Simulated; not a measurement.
# Ti2O (H1 sheet): the cost of one run

Computed with an electronic-structure code (DFT, PBEsol, all-electron LAPW, scalar-relativistic, unless a step's input says otherwise).

1 further run of the same task is left out (it didn't finish).

## Step 1: The structure to begin with

The structure is hexagonal, space group P-6m2 (No. 187). The conventional cell has a = 2.765 Å, b = 2.765 Å, c = 18.802 Å, α = 90.00°, β = 90.00°, γ = 120.00°. Around O (site symmetry -6m2) lie 6 Ti at 2.12 Å. Ti (site symmetry 3m) has 3 O at 2.12 Å as nearest neighbours.

Coordinates:

```cif
data_structure
_symmetry_space_group_name_H-M 'P 1'
_symmetry_Int_Tables_number 1
_cell_length_a 2.7648
_cell_length_b 2.7648
_cell_length_c 18.8022
_cell_angle_alpha 90.000
_cell_angle_beta 90.000
_cell_angle_gamma 120.000
_cell_volume 124.47
loop_
_atom_site_label
_atom_site_type_symbol
_atom_site_fract_x
_atom_site_fract_y
_atom_site_fract_z
_atom_site_occupancy
O1 O 0.00000 0.00000 0.50000 1
Ti1 Ti 0.33333 0.66667 0.57452 1
Ti2 Ti 0.33333 0.66667 0.42548 1
```

The geometry comes from a relaxation by PAW.

Atoms are numbered in the order of the input: O1, Ti2, Ti3.

## Step 2: The relaxed sheet, LAPW

Contents of input.yaml:

```yaml
crystal:
  lattice:
    - [2.7647599879, 0.0, 0.0]
    - [-1.3823799939, 2.3943523848, 0.0]
    - [0.0, 0.0, 18.8022]
  atoms:
    - { symbol: O, position: [0.0, 0.0, 0.5] }
    - { symbol: Ti, position: [0.3333333333, 0.6666666667, 0.5745173498] }
    - { symbol: Ti, position: [0.3333333333, 0.6666666667, 0.4254826502] }
kpoints:
  mp_grid: { grid: [12, 12, 1] }
  band_path:
    path:
      - [0.0, 0.0, 0.0]
      - [0.5, 0.0, 0.0]
      - [0.3333333333, 0.3333333333, 0.0]
      - [0.0, 0.0, 0.0]
      - [0.0, 0.0, 0.5]
      - [0.5, 0.0, 0.5]
      - [0.3333333333, 0.3333333333, 0.5]
      - [0.0, 0.0, 0.5]
      - [0.5, 0.0, 0.5]
    npoints: 14
scf:
  occupations: { method: fermi_dirac, width: 0.02 }
hamiltonian:
  xc: pbesol
  pseudopotentials: { kind: all_electron, lapw: { basis_error: 0.001 } }
output:
  forces: true
  stress: true
  eigenvalues: true
  populations: true
  dos: { projected: true, de: 0.2, e_range: [-14, 8] }
efield:
  axis: 3
  amplitude: 0
  dipole_correction: true
```

Started as:

```sh
$ dft run input.yaml --threads 2 --pin off --max-ram 4096MiB --backend cpu --events-out ev --progress --plain --runs-dir out
```

Q: Estimate wall time and peak memory on 2 threads of Arm Neoverse V1, shared host.

About 52 s, with a peak of 0.45 GiB.
